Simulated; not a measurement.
# BP: the cost of one run

Program: an electronic-structure code. Level of theory: DFT PBE+D3(BJ), scalar-relativistic, plane waves, PAW. These are calculated values, not measurements.

21 further runs of the same task are left out: 21 set aside as unsound or not needed.

## Step 1: The structure to begin with

It takes space group P-3m1 (No. 164, trigonal). The conventional cell has a = 3.206 Å, b = 3.206 Å, c = 17.500 Å, α = 90.00°, β = 90.00°, γ = 120.00°. B (site symmetry 3m) is surrounded by 3 P at 1.85 Å. P (site symmetry 3m) has 3 B at 1.85 Å as nearest neighbours.

As a file:

```cif
data_structure
_symmetry_space_group_name_H-M 'P-3m1'
_symmetry_Int_Tables_number 164
_cell_length_a 3.2060
_cell_length_b 3.2060
_cell_length_c 17.5000
_cell_angle_alpha 90.000
_cell_angle_beta 90.000
_cell_angle_gamma 120.000
_cell_volume 155.77
loop_
_atom_site_label
_atom_site_type_symbol
_atom_site_symmetry_multiplicity
_atom_site_Wyckoff_symbol
_atom_site_fract_x
_atom_site_fract_y
_atom_site_fract_z
_atom_site_occupancy
B1 B 2 c 0.00000 0.00000 0.88057 1
P1 P 2 d 0.33333 0.66667 0.88057 1
```

This is the geometry of the first run shown, built on a cell relaxed beforehand with the same method.

## Step 2: What is varied

Atoms count from 1 in the order of the input.

The upper layer of a bilayer is slid along a line and lifted, both layers rigid.

The axes are (1) slide of the upper layer along the long diagonal of the hexagonal surface cell, from B3 above B1: 9 values from 0.00 to 4.94 Å, periodic; (2) distance between the facing planes of atoms: 6 values from 2.98 to 4.78 Å.

Nothing else is relaxed. Energies count from the two layers apart. Points are written as (first, second).

## Step 3: The run at (0.00 Å, 4.18 Å)

A dipole layer in the vacuum cancels the field that periodic copies would set up if the slab's two faces differ.

input.yaml reads:

```yaml
crystal:
  lattice:
    - [3.2059829824, 0.0, 0.0]
    - [-1.6029914912, 2.7764627069, 0.0]
    - [0.0, 0.0, 17.5]
  atoms:
    - { symbol: B, position: [0.3333333333, 0.6666666667, 0.2571428571] }
    - { symbol: P, position: [0.6666666667, 0.3333333333, 0.2571428571] }
    - { symbol: B, position: [0.3333333333, 0.6666666667, 0.496] }
    - { symbol: P, position: [0.0, 1.0, 0.496] }
basis:
  ecutwfc: 420
kpoints:
  mp_grid: { grid: [9, 9, 1] }
hamiltonian:
  xc: pbe
  dispersion: d3bj
scf:
  occupations: { method: gaussian, width: 0.05 }
output:
  forces: true
  eigenvalues: true
efield:
  axis: 3
  dipole_correction: true
  ramp_width: 0.04
```

Launch:

```sh
> dft run input.yaml --threads 4 --pin off --max-ram 12288MiB --backend cpu --events-out ev --progress --plain --runs-dir out
```

**Question.** How long does this run take on 4 threads of Arm Neoverse V1, shared host, and how much memory does it need?

About 1.1 s, with a peak of 0.37 GiB.
